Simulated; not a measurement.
Method: DFT PBE, scalar-relativistic, plane waves, PAW. All cells share a 420 eV cutoff and Γ-centred k meshes spaced at most about 0.3 Å⁻¹ (about 0.25 or finer for metals, 2π included). No spin polarisation.

These are static total energies at zero pressure.

Question: Which of these relaxed structures of LiPb₂ is the lowest in energy?
A.

```xyz
3
Lattice="-2.0485 2.0485 4.9117 2.0485 -2.0485 4.9117 2.0485 2.0485 -4.9117" Properties=species:S:1:pos:R:3 pbc="T T T"
Li    0.0000    0.0000    0.0000
Pb    0.0000    0.0000    3.2668
Pb    0.0000    0.0000    6.5565
```

B.

```xyz
3
Lattice="3.4272 0.0000 0.0000 -1.7136 2.9681 0.0000 0.0000 0.0000 8.8935" Properties=species:S:1:pos:R:3 pbc="T T T"
Li    0.0000    0.0000    0.0000
Pb    0.0000    0.0000    2.8514
Pb    0.0000    0.0000    6.0421
```

C.

```xyz
6
Lattice="5.8035 0.0000 0.0000 0.0000 5.8035 0.0000 0.0000 0.0000 5.8035" Properties=species:S:1:pos:R:3 pbc="T T T"
Li    0.0000    0.0000    0.0000
Li    2.9018    2.9018    2.9018
Pb    1.4509    1.4509    1.4509
Pb    1.4509    4.3527    4.3527
Pb    4.3527    4.3527    1.4509
Pb    4.3527    1.4509    4.3527
```

Answer: A. The next of these, B, lies 206 meV/atom higher. Forms: A I4/mmm; B P6/mmm; C cuprite type, Pn-3m. Counting all near atoms (those within 1.25 times the shortest distance at each site; a plus sign parts nearer from farther groups): A has Li 10, Pb 10; B has Li 2+6, Pb 1+7; C has Li 4, Pb 2. All come from invented guesses.

These runs have no spin–orbit coupling, which can matter for Pb. Cells relaxed within their symmetry can be saddle points. Some structure types and database cells were kept out of the candidates from the start, so a known form may be missing.
